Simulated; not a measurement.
Relaxing copper (bcc)

Method: DFT, LDA (PW92), plane waves (420 eV) with PAW, scalar-relativistic. The PAW files were generated under PBE, with cores re-solved for the functional.

k-point mesh 15×15×15, Fermi-Dirac smearing 0.1 eV, no spin polarisation. Cell and atoms relax.

Starting structure:

```
Cu
1.0
    -1.43460    1.43460    1.43460
     1.43460   -1.43460    1.43460
     1.43460    1.43460   -1.43460
Cu
1
Direct
  0.00000 0.00000 0.00000
```

Question: What cell does the relaxation end in?

Answer: Im-3m with a = 2.796 Å; 10.93 Å³ per atom against 11.81 at the start (-7.5 %).

Question: How much energy does the relaxation gain?

Answer: 35.6 meV per atom.

Cost: the run behind this took 4.5 s of wall time on 2 threads of AMD EPYC 7R13 (Zen 3). The host was shared, so the time is rough. The program was a development build.
